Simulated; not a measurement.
All numbers below come from an electronic-structure code, DFT PBE, scalar-relativistic, plane waves, PAW. All cells share a 420 eV cutoff and Γ-centred k meshes spaced at most about 0.3 Å⁻¹ (about 0.25 or finer for metals, 2π included). No spin polarisation.

These are static total energies at zero pressure.

Two relaxed structures of Li3LaTe:

A.

```xyz
5
Lattice="2.7746 1.6019 5.6837 -2.7746 1.6019 5.6837 0.0000 -3.2038 5.6837" Properties=species:S:1:pos:R:3 pbc="T T T"
Li    1.3874   -0.8010    6.2036
Li   -1.3874   -0.8010    6.2036
Li    0.0000    1.6020    6.2036
La    0.0000    0.0000   14.9753
Te    0.0000    0.0000    3.9312
```

B.

```xyz
5
Lattice="4.3540 0.0000 0.0000 0.0000 4.3540 0.0000 0.0000 0.0000 6.3919" Properties=species:S:1:pos:R:3 pbc="T T T"
Li    0.0000    2.1770    2.6406
Li    0.0000    0.0000    0.8435
Li    2.1770    0.0000    2.6406
La    2.1770    2.1770    5.7576
Te    0.0000    0.0000    4.4917
```

Task: Which form is favoured at zero pressure, and by what margin per atom?

Result: B is lower, by 0.32 eV/atom. A has space group R3m (No. 160), 30.3 Å³/atom and no gap on its mesh; B has space group P4mm (No. 99), 24.2 Å³/atom and no gap. Counting La or Li atoms around Te (for each partner element, those within 1.25 times its shortest distance or 1.15 times the sum of covalent radii, where it is the nearest in units of that sum or under 1.3), A has Te 6 and B has Te 9. The denser one is the lower, and pressure would at first widen the difference. In A, around Li lie 4 Li at 2.77 Å, 1 Te at 2.78 Å, 1 La at 3.48 Å and 2 La at 3.80 Å; La is surrounded by 3 Te at 3.22 Å, 3 Li at 3.48 Å and 6 Li at 3.80 Å; Te has 3 Li at 2.78 Å and 3 La at 3.22 Å. In B, Li on a site of symmetry 2mm has 2 Li at 2.82 Å, 2 Te at 2.86 Å, 4 Li at 3.08 Å and 4 La at 3.80–3.93 Å; La is surrounded by 4 Te at 3.33 Å, 4 Li at 3.42 Å, 8 Li at 3.80–3.93 Å and 4 La at 4.35 Å; Te has 5 Li at 2.74–2.86 Å and 4 La at 3.33 Å; 1 more site not described. Both come from invented guesses. The lowest form computed isn't among them: it has space group I4mm (No. 107), 24.5 Å³/atom and lies 13 meV/atom below the best shown.

Spin–orbit coupling, which can matter for Te, is left out. Cells relaxed within their symmetry can be saddle points. Some candidate types were left out of the draw beforehand, so a known form may be missing.
